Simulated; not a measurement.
Level of theory: DFT PBE, scalar-relativistic, plane waves, PAW. Cutoff 420 eV, Γ-centred meshes of about 0.25 Å⁻¹ or finer for metals and 0.3 Å⁻¹ for insulators (2π included), Gaussian smearing. No spin polarisation.

These are static total energies at zero pressure.

Two forms of CdO2 were relaxed alike.

A.

```xyz
3
Lattice="3.4716 0.0000 0.0000 -1.7358 3.0065 0.0000 0.0000 0.0000 3.9352" Properties=species:S:1:pos:R:3 pbc="T T T"
Cd    0.0000    0.0000    1.9676
O     1.7358    1.0022    3.2040
O     1.7358    1.0022    0.7312
```

B.

```xyz
6
Lattice="-2.3956 2.3956 3.0332 2.3956 -2.3956 3.0332 2.3956 2.3956 -3.0332" Properties=species:S:1:pos:R:3 pbc="T T T"
Cd    0.0000    0.0000    4.5498
Cd    0.0000    0.0000    1.5166
O     0.5232    2.9187    0.0000
O     1.8724   -0.5232    3.0332
O     0.5232    1.8724    3.0332
O     1.8724    0.5232    0.0000
```

Question: Which form is favoured at zero pressure, and by what margin per atom?

Answer: B is lower, by 17 meV/atom. A has space group P-6m2 (No. 187), 13.7 Å³/atom and no gap on its mesh; B has space group I4/mcm (No. 140), 11.6 Å³/atom and a gap of 0.68 eV. Counting O atoms around Cd (those within 1.25 times the shortest such distance or 1.15 times the sum of covalent radii), A has Cd 6 and B has Cd 8. A and B both hold O–O pairs. The denser one is the lower, and pressure would at first widen the difference. Both come from trial cells of a structure search, whose lowest cell (pyrite type, Pa-3, 13.0 Å³/atom) lies 114 meV/atom below the lower of the two.

Kohn–Sham gaps at this level usually fall short of measured ones. The zero gap of P-6m2 may come from the functional, which often closes small gaps, or the cell may be a true semimetal. Trial moments fell under 0.15 μB along the way in P-6m2; another start might hold them. Cells relaxed within their symmetry can be saddle points. Some candidate types were left out of the draw beforehand, so a known form may be missing.

Wall-clock times, where recorded: PBE single point (2 runs, 3 atoms), 2.1 s each; PBE cell relaxation (3 runs, 3 to 12 atoms), 9.8 to 19 s each. They ran on one thread of AMD EPYC 9R45 (Zen 5). Launch command: `dft run input.yaml --threads 1 --pin off --max-ram 2560MiB --backend cpu --events-out ev --progress --plain --runs-dir out`. Each time covers all that its run computed. The hosts were shared with other jobs. The program was a development build.
